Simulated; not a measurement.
Level of theory: DFT PBE, scalar-relativistic, plane waves, PAW. Settings: cutoff 420 eV, Γ-centred meshes spaced at most about 0.3 Å⁻¹, and about 0.25 Å⁻¹ or finer for metals (2π included), Gaussian smearing. No spin polarisation.

Temperature and zero-point effects are left out.

Two forms of Sn3TePt were relaxed alike.

A.

```
CELL_PARAMETERS angstrom
5.75830 0.00000 0.00000
0.00000 5.75830 0.00000
0.00000 0.00000 5.75830
ATOMIC_POSITIONS crystal
Sn 0.00000 0.00000 0.50000
Sn 0.50000 0.00000 0.00000
Sn 0.00000 0.50000 0.00000
Te 0.00000 0.00000 0.00000
Pt 0.50000 0.50000 0.50000
```

B.

```
CELL_PARAMETERS angstrom
5.28942 0.00000 0.00000
0.00000 5.28942 0.00000
0.00000 0.00000 5.28942
ATOMIC_POSITIONS crystal
Sn 0.50000 0.50000 0.00000
Sn 0.50000 0.00000 0.50000
Sn 0.00000 0.50000 0.50000
Te 0.00000 0.00000 0.00000
Pt 0.50000 0.50000 0.50000
```

Question: Which arrangement of the elements on these sites is preferred, and by what margin?

Answer: B is lower, by 1.17 eV/atom. The two share one framework of sites and differ in which element sits where. A has the antiperovskite type, space group Pm-3m (No. 221), 38.2 Å³/atom and no gap on its mesh; B has the antiperovskite type, space group Pm-3m (No. 221), 29.6 Å³/atom and no gap. Counting Pt or Sn atoms around Te (for each partner element, those within 1.25 times its shortest distance or 1.15 times the sum of covalent radii, where it is the nearest in units of that sum or under 1.3; the shortest distance is added where it exceeds 1.18 times the sum of covalent radii), A has Te 6 and B has Te 12 from 3.7 Å. The denser one is the lower, and pressure would at first widen the difference. Both come from invented guesses.

These runs have no spin–orbit coupling, which can matter for Pt and Te.
